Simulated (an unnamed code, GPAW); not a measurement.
## A script for SiGe (GLLB-SC)

These are simulated results from GPAW 26.7.0, not measurements. The cell was built from a prototype and was relaxed with r2SCAN in plane waves (unnamed code). Not every such cell is a known phase. All runs are without spin polarisation.

It is orthorhombic, Pmma (No. 51); a = 3.925 Å, b = 3.931 Å, c = 5.537 Å in the conventional setting, 21.36 Å³ an atom. Si is surrounded by 2 Si at 2.37 Å and 2 Ge at 2.40 Å; Ge is surrounded by 2 Si at 2.40 Å and 2 Ge at 2.44 Å.

GLLB-SC is a model potential. Its fundamental gap is the Kohn-Sham gap plus a derivative discontinuity, which the script evaluates at the band edges among the listed k points. Its total energy isn't variational and serves nothing here.

The script, run.py:

```python
import json
from ase import Atoms
from gpaw import GPAW, PW, FermiDirac

atoms = Atoms(['Si', 'Si', 'Ge', 'Ge'],
              cell=[[3.92528136, 0.0, 0.0], [0.0, 3.93058862, 0.0], [0.0, 0.0, 5.53685646]],
              scaled_positions=[[0.75, 0.0, 0.879987731], [0.25, 0.0, 0.120012269], [0.25, 0.5, 0.369383684], [0.75, 0.5, 0.630616316]],
              pbc=True)
calc = GPAW(mode=PW(400), xc='GLLBSC', kpts={'size': (4, 4, 4), 'gamma': True},
            occupations=FermiDirac(0.02), maxiter=100, legacy_gpaw=True, txt='gpaw.txt')
atoms.calc = calc
res = {'energy': atoms.get_potential_energy(force_consistent=True)}
res['electrons'] = calc.get_number_of_electrons()
res['k'] = calc.get_ibz_k_points().tolist()
res['levels'] = [calc.get_eigenvalues(kpt=i).tolist() for i in range(len(res['k']))]
points = [[0.0, 0.0, 0.0], [0.5, 0.0, 0.0], [0.5, 0.5, 0.0], [0.0, 0.5, 0.0], [0.0, 0.0, 0.5], [0.5, 0.0, 0.5], [0.5, 0.5, 0.5], [0.0, 0.5, 0.5]]
bands = calc.fixed_density(kpts=points, symmetry='off', nbands=round(res['electrons']) // 2 + 6, convergence={'bands': -2}, txt='bands.txt')
res['points'] = [bands.get_eigenvalues(kpt=i).tolist() for i in range(len(points))]
homo, lumo = bands.get_homo_lumo()
potential = calc.hamiltonian.xc.response.calculate_discontinuity_potential(homo, lumo)
res['discontinuity'] = bands.hamiltonian.xc.response.calculate_discontinuity(potential)
json.dump(res, open('results.json', 'w'))
print('free energy (eV):', round(res['energy'], 5))
```

Command: `python run.py`.

The log gpaw.txt, trimmed of paths, versions and times, then the last line on the terminal. An iter line gives the energy in eV and the logarithms of the changes of orbitals (plane waves alone) and density (c: converged):

```
___ ___ ___ _ _ _
 |   |   |_  | | | |

 | | | | | . | | | |

 |__ |  _|___|_____|  26.7.0
 |___|_|

Input parameters:
  kpts: {gamma: True,
         size: (4, 4, 4)}
  maxiter: 100
  mode: {ecut: 400.0,
         name: pw}
  occupations: {fixmagmom: False,
                name: fermi-dirac,
                width: 0.02}
  xc: GLLBSC

System changes: positions, numbers, cell, pbc, initial_charges, initial_magmoms

Initialize ...

species:
  Si:
    name:    Silicon
    Z:       14.0
    valence: 4
    core:    10
    charge:  0.0  # [|e|]
    compensation charges:
      type: gauss
      rc: 0.33  # [Å]
      lmax: 2
    cutoffs:
      filter: 1.86  # [Å]
      core: 2.06  # [Å]
    projectors
    | kind |    occ | energy [eV] | rcut [Å] |

    |------|--------|-------------|----------|

    |   3s |  2.000 |     -12.033 |    1.058 |

    |   3p |  2.000 |      -5.571 |    1.058 |

    |    s |        |      15.179 |    1.058 |

    |    p |        |      21.640 |    1.058 |

    |    d |        |       0.000 |    1.058 |

    Using partial waves for Si as LCAO basis

  Ge:
    name:    Germanium
    Z:       32.0
    valence: 4
    core:    28
    charge:  0.0  # [|e|]
    compensation charges:
      type: gauss
      rc: 0.32  # [Å]
      lmax: 2
    cutoffs:
      filter: 1.77  # [Å]
      core: 3.42  # [Å]
    projectors
    | kind |    occ | energy [eV] | rcut [Å] |

    |------|--------|-------------|----------|

    |   4s |  2.000 |     -13.001 |    1.005 |

    |   4p |  2.000 |      -5.408 |    1.005 |

    |    s |        |      14.211 |    1.005 |

    |    p |        |      21.803 |    1.005 |

    |    d |        |       0.000 |    1.005 |

    Using partial waves for Ge as LCAO basis

Reference energy: -129852.616882  # eV

Spin-paired calculation

Convergence criteria:
 Maximum [total energy] change in last 3 cyles: 0.0005 eV / valence electron
 Maximum integral of absolute [dens]ity change: 0.0001 electrons / valence electron
 Maximum integral of absolute [eigenst]ate change: 4e-08 eV^2 / valence electron
 Maximum number of scf [iter]ations: 100
 (Square brackets indicate name in SCF output, whereas a 'c' in
 the SCF output indicates the quantity has converged.)

Symmetries present (total): 4

  ( 1  0  0)  ( 1  0  0)  (-1  0  0)  (-1  0  0)
  ( 0  1  0)  ( 0 -1  0)  ( 0  1  0)  ( 0 -1  0)
  ( 0  0  1)  ( 0  0  1)  ( 0  0 -1)  ( 0  0 -1)

64 k-points: 4 x 4 x 4 Monkhorst-Pack grid + [1/8,1/8,1/8]
30 k-points in the irreducible part of the Brillouin zone
       k-points in crystal coordinates                weights
   0:     0.00000000    0.00000000    0.00000000          1/64
   1:     0.00000000    0.00000000    0.25000000          2/64
   2:     0.00000000    0.00000000    0.50000000          1/64
   3:     0.00000000    0.25000000    0.00000000          2/64
   4:     0.00000000    0.25000000    0.25000000          4/64
   5:     0.00000000    0.25000000    0.50000000          2/64
   6:     0.00000000    0.50000000    0.00000000          1/64
   7:     0.00000000    0.50000000    0.25000000          2/64
   8:     0.00000000    0.50000000    0.50000000          1/64
   9:     0.25000000    0.00000000   -0.25000000          2/64
          ...
  29:     0.50000000    0.50000000    0.50000000          1/64

Wave functions: Plane wave expansion
  Cutoff energy: 400.000 eV
  Number of coefficients (min, max): 1531, 1568
  Pulay-stress correction: 0.000000 eV/Ang^3 (de/decut=0.000000)
  Using FFTW library
  ScaLapack parameters: grid=1x1, blocksize=None
  Wavefunction extrapolation:
    Improved wavefunction reuse through dual PAW basis

Occupation numbers: Fermi-Dirac:
  width: 0.0200  # eV

Eigensolver
   Davidson(niter=2)

Densities:
  Coarse grid: 20*20*27 grid
  Fine grid: 40*40*54 grid
  Total Charge: 0.000000

Density mixing:
  Method: separate
  Backend: msr1
  Linear mixing parameter: 0.05
  old densities: 10
  Width of damping distribution: 1.1
  Damping of long wavelength oscillations: 20

Hamiltonian:
  XC and Coulomb potentials evaluated on a 40*40*54 grid
  Using the GLLBSC Exchange-Correlation functional
  External potential:
    NoExternalPotential

XC parameters: GLLBSC functional being used consists of
  -----------------------------------------------------------------------
  | Weight | Module     | Description                                   |

  -----------------------------------------------------------------------
  |  1.000 | SCREENING  | GGA_X_PBE_SOL with 2 nearest neighbor stencil |

  |  1.000 | RESPONSE   | eps=0.0500 eV                                 |

  |  1.000 | XC         | GGA_C_PBE_SOL with 2 nearest neighbor stencil |

  -----------------------------------------------------------------------

Total number of cores used: 1

Number of atoms: 4
Number of atomic orbitals: 16
Number of bands in calculation: 14
Number of valence electrons: 16
Bands to converge: occupied

... initialized

Initializing position-dependent things.

Density initialized from atomic densities
Creating initial wave functions:
  14 bands from LCAO basis set

   .---------.
  /|         |

 * |         |

 | |     Si  |

 | |      Ge |

 | |Ge       |

 | |         |

 | .---------.
 |/Si       /
 *---------*
Positions:
   0 Si     2.943961    0.000000    4.872366    ( 0.0000,  0.0000,  0.0000)
   1 Si     0.981320    0.000000    0.664491    ( 0.0000,  0.0000,  0.0000)
   2 Ge     0.981320    1.965294    2.045224    ( 0.0000,  0.0000,  0.0000)
   3 Ge     2.943961    1.965294    3.491632    ( 0.0000,  0.0000,  0.0000)

Unit cell:
           periodic     x           y           z      points  spacing
  1. axis:    yes    3.925281    0.000000    0.000000    20     0.1963
  2. axis:    yes    0.000000    3.930589    0.000000    20     0.1965
  3. axis:    yes    0.000000    0.000000    5.536856    27     0.2051

  Lengths:   3.925281   3.930589   5.536856
  Angles:   90.000000  90.000000  90.000000

Effective grid spacing dv^(1/3) = 0.1992

iter:   1   -19.893103
iter:   2   -21.319014   -1.19  -0.85
iter:   3   -20.611402   -1.81  -0.80
iter:   4   -21.238847   -1.38  -1.12
iter:   5   -21.141763   -3.00  -1.04
iter:   6   -20.909765   -1.72  -0.88
iter:   7   -20.810784   -2.61  -1.74
iter:   8   -20.774916   -3.41  -1.66
iter:   9   -20.751301   -3.24  -1.58
iter:  10   -20.736568   -3.22  -1.68
iter:  11   -20.721999   -4.61  -2.56
iter:  12   -20.723508   -4.97  -2.72
iter:  13   -20.721407c  -6.22  -3.66
iter:  14   -20.721760c  -6.89  -3.88
iter:  15   -20.721711c  -8.10c -4.54c

Converged after 15 iterations.

Energy contributions relative to reference atoms: (reference = -129852.616882)

Kinetic:        +82.896711
Potential:      -74.464063
External:        +0.000000
XC:             -29.779262
Entropy (-ST):   -0.000000
Local:           +0.624903
SIC:             +0.000000
--------------------------
Free energy:    -20.721711
Extrapolated:   -20.721711

GLLBSC response reference energy: 5.37508 eV (from HOMO)

Showing only first 2 kpts
 Kpt  Band  Eigenvalues  Occupancy
  0     6      5.31533    2.00000
  0     7      5.37510    1.99998
  0     8      6.05936    0.00000
  0     9      6.25453    0.00000

  1     6      4.48447    2.00000
  1     7      4.54701    2.00000
  1     8      5.96279    0.00000
  1     9      6.93264    0.00000

Fermi level: 5.60956

Gap: 0.487 eV
Transition (v -> c):
  (s=0, k=0, n=7, [0.00, 0.00, 0.00]) -> (s=0, k=27, n=8, [0.50, 0.50, 0.00])
Direct/indirect transitions are different
Direct gap: 0.684 eV
Transition at: (s=0, k=0, n=7, [0.00, 0.00, 0.00])

free energy (eV): -20.72171
```

The gap in the log is over the mesh alone; results.json adds the listed points. GLLB-SC gives a gap of 0.69 eV (0.486 eV Kohn-Sham over the listed points plus 0.201 eV discontinuity). On the same cell, plane-wave PBE (unnamed code, 6×6×6 k points and the special points) gives a gap of 0.37 eV and r2SCAN a gap of 0.61 eV; on shared hosts these took about 2.2 and 5.4 core-seconds on the 4-atom cell. Semilocal gaps usually lie below measured ones.

Spin-orbit coupling is left out.
